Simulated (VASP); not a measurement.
# Mg: self-consistent run

Mg, P-3m1 (no. 164), 2 atoms in the cell. LAK; PAW potentials Mg (PBE set).

The cell is changed on purpose: last atom moved by 0.08 Å along z, cell strained by -1.0% along z.

What the run is for: stress.

## Input

INCAR:
```
  ALGO = Normal
  EDIFF = 1E-6
  ENCUT = 620
  GGA_COMPAT = F
  ISIF = 2
  ISMEAR = 1
  LASPH = T
  LCHARG = F
  LMIXTAU = T
  LREAL = F
  LWAVE = F
  METAGGA = LAK
  NBANDS = 22
  NELM = 120
  PREC = Accurate
  SIGMA = 0.05
```

KPOINTS:
```
Automatic mesh
0
Gamma
  19 19 10
  0 0 0
```

POSCAR:
```
Mg
1.0
    3.2093000000      0.0000000000      0.0000000000
   -1.6046500000      2.7793353284      0.0000000000
    0.0000000000      0.0000000000      5.1581970000
Mg
2
Direct
    0.6666666700      0.3333333300      0.7500000000
    0.3333333300      0.6666666700      0.2653542000
```

Commands:
```
cat potpaw_PBE.64/Mg/POTCAR > POTCAR
mpirun -np 1 vasp_std > vasp.out
```

## Result

- Pressure (GPa): -1.15
- Gap on the mesh (eV): 0.000
- Fermi level (eV): 2.604

The largest force is 0.231 eV/A.

VASP 6.6.1 took 1190 s on 1 core (Intel Xeon Platinum 8488C (Sapphire Rapids)), a shared host.
